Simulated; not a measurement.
**Hg2O and Zn2O in the anti-cadmium chloride type**

All numbers below come from DFT PBE, scalar-relativistic, plane waves, PAW. All cells share a 420 eV cutoff and Γ-centred k meshes spaced at most about 0.3 Å⁻¹ (about 0.25 or finer for metals, 2π included). No spin polarisation.

The zero of energy is the elements' standard structures at the same level (O₂ as a molecule); no fitted shifts are applied. The references include crystalline Hg.

Hg2O in the anti-cadmium chloride type (R-3m (No. 166); invented) has a = 3.482 Å, c = 15.426 Å, 18.00 Å³/atom, shortest distance 2.49 Å (Hg–O), formation energy -0.04 eV/atom, no gap on its mesh:

```cif
data_structure
_symmetry_space_group_name_H-M 'R-3m:H'
_symmetry_Int_Tables_number 166
_cell_length_a 3.4821
_cell_length_b 3.4821
_cell_length_c 15.4263
_cell_angle_alpha 90.000
_cell_angle_beta 90.000
_cell_angle_gamma 120.000
_cell_volume 161.98
loop_
_atom_site_label
_atom_site_type_symbol
_atom_site_symmetry_multiplicity
_atom_site_Wyckoff_symbol
_atom_site_fract_x
_atom_site_fract_y
_atom_site_fract_z
_atom_site_occupancy
Hg1 Hg 6 c 0.66667 0.33333 0.09525 1
O1 O 3 a 0.00000 0.00000 0.00000 1
```

Problem. The element Zn takes the place of Hg, and the cell is relaxed in the same type. What changes?

Solution. Zn2O (invented) has a = 3.003 Å, c = 14.131 Å, 12.26 Å³/atom, shortest distance 2.18 Å (Zn–O), formation energy -0.68 eV/atom, no gap on its mesh. The volume per atom changes by -31.9 % and the formation energy by -0.64 eV/atom (from unrounded values). The covalent radius goes from 1.32 Å (Hg) to 1.22 Å (Zn), a change of -0.10 Å, and the nearest contact of that site goes from 2.49 Å (Hg–O) to 2.18 Å (Zn–O); the electronegativity goes from 2.00 to 1.65. The lowest form of Hg2O computed here is another, C2 (invented), 121 meV/atom lower. That form is held by weak contacts, which a level without dispersion describes poorly. The lowest form of Zn2O computed here is another, P3m1 (invented), 140 meV/atom lower.

```cif
data_structure
_symmetry_space_group_name_H-M 'R-3m:H'
_symmetry_Int_Tables_number 166
_cell_length_a 3.0025
_cell_length_b 3.0025
_cell_length_c 14.1312
_cell_angle_alpha 90.000
_cell_angle_beta 90.000
_cell_angle_gamma 120.000
_cell_volume 110.33
loop_
_atom_site_label
_atom_site_type_symbol
_atom_site_symmetry_multiplicity
_atom_site_Wyckoff_symbol
_atom_site_fract_x
_atom_site_fract_y
_atom_site_fract_z
_atom_site_occupancy
Zn1 Zn 6 c 0.00000 0.00000 0.76038 1
O1 O 3 a 0.00000 0.00000 0.00000 1
```

Spin–orbit coupling, which can matter for Hg, is left out. A cell with a lower form of its own composition isn't stable at this level. Some types were kept out of the candidates beforehand, so the set may lack a known form.
